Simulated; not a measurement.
Free-standing sheet of GaP (a trial structure of the honeycomb type), relaxed with PBE+D3(BJ):

```yaml
crystal:
  lattice:
    - [3.88126, 0.00000, 0.00000]
    - [-1.94063, 3.36127, 0.00000]
    - [0.00000, 0.00000, 28.00000]
  periodic: [true, true, false]
  atoms:
    - { symbol: Ga, position: [0.33333, 0.66667, 0.50706] }
    - { symbol: P, position: [0.66667, 0.33333, 0.49294] }
```

The first numbers come from an electronic-structure code, DFT PBE+D3(BJ), scalar-relativistic, plane waves, PAW. Plane waves to 420 eV, a k mesh through Γ of 12×12×1 on the computed 2-atom cell and Gaussian smearing (0.02 eV); no spin polarisation. No periodic images along c.

- Band gap on the sampled k points: 1.76 eV
- Least direct gap: 2.19 eV
- Ionisation potential from the Kohn-Sham band edge: 4.93 eV (top face), 5.74 eV (bottom face)
- Electron affinity from the Kohn-Sham band edge: 3.18 eV (top face), 3.98 eV (bottom face)

(1) What does r2SCAN give at the same atoms (12×12×1 mesh, 500 eV)?

Results:

(1) Band gap on the sampled k points 2.25 eV; least direct gap 2.43 eV; ionisation potential from the Kohn-Sham band edge 5.11 eV (top face), 5.97 eV (bottom face); electron affinity from the Kohn-Sham band edge 2.86 eV (top face), 3.73 eV (bottom face).

Cost: 2 runs of about 2 core-minutes in all, on Arm Neoverse V1 (shared hosts).